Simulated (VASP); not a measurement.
Write the native input for VASP 6.6.1 that does the following.

```
Task                    : density of states
Functional              : PBE
Potentials or basis     : VASP PAW PBE potentials, release 64 (Sn_d, Ge_d)
Cutoff                  : 520 eV
k mesh                  : 9 × 9 × 9
Occupations             : gaussian, width 0.1 eV
Spin                    : no spin polarisation
k mesh for the DOS      : 14 × 14 × 14
Occupations for the DOS : tetrahedron
Further INCAR settings  : ALGO = Fast; EDIFF = 1e-06; NBANDS = 36
```

The system is SnGe.

```
CELL_PARAMETERS angstrom
2.19837 1.26923 7.17547
-2.19837 1.26923 7.17547
0.00000 -2.53845 7.17547
ATOMIC_POSITIONS crystal
Sn 0.43308 0.43308 0.43308
Sn 0.56692 0.56692 0.56692
Ge 0.05803 0.05803 0.05803
Ge 0.94197 0.94197 0.94197
```

The cell was built by a generator and needn't be a form met in nature.

These files were run (other wordings do the same):

POSCAR

```
SnGe                                    
1.0
    2.1983664269      1.2692274457      7.1754701505
   -2.1983664269      1.2692274457      7.1754701505
   -0.0000000000     -2.5384549016      7.1754701505
  Sn              Ge            
     2     2
Direct
     0.4330762272941344    0.4330762272941344    0.4330762272941344
     0.5669237727058656    0.5669237727058656    0.5669237727058656
     0.0580338700768798    0.0580338700768798    0.0580338700768798
     0.9419661299231201    0.9419661299231201    0.9419661299231201
```

INCAR.step1

```
SYSTEM = SnGe
ALGO = Fast
EDIFF = 1E-6
ENCUT = 520
GGA = PE
ISIF = 2
ISMEAR = 0
LASPH = .True.
LCHARG = .True.
LREAL = .False.
LWAVE = .False.
NBANDS = 36
NELM = 100
PREC = Accurate
SIGMA = 0.1
```

KPOINTS.step1

```
k-points
0
Gamma
  9 9 9
  0 0 0
```

INCAR.step2

```
SYSTEM = SnGe
ALGO = Fast
EDIFF = 1E-6
ENCUT = 520
GGA = PE
ICHARG = 11
ISIF = 2
ISMEAR = -5
LASPH = .True.
LCHARG = .False.
LORBIT = 11
LREAL = .False.
LWAVE = .False.
NBANDS = 36
NEDOS = 1001
NELM = 100
PREC = Accurate
SIGMA = 0.1
```

KPOINTS.step2

```
k-points
0
Gamma
  14 14 14
  0 0 0
```

Potentials or basis: VASP PAW PBE potentials, release 64 (Sn_d, Ge_d).

Command:

```bash
$ cat potpaw_PBE.64/Sn_d/POTCAR potpaw_PBE.64/Ge_d/POTCAR > POTCAR
$ cp INCAR.step1 INCAR
$ cp KPOINTS.step1 KPOINTS
$ mpirun -np 1 vasp_std > vasp.out
$ cp INCAR.step2 INCAR
$ cp KPOINTS.step2 KPOINTS
$ mpirun -np 1 vasp_std > vasp.out
```

Results of the run:

The valence electrons inside the program's atomic spheres are Sn 12.30; Ge 12.32.

Run time: 46 min on 1 thread of Intel(R) Xeon(R) 6975P-C (Granite Rapids), on a shared host, peak memory 1.2 GiB.
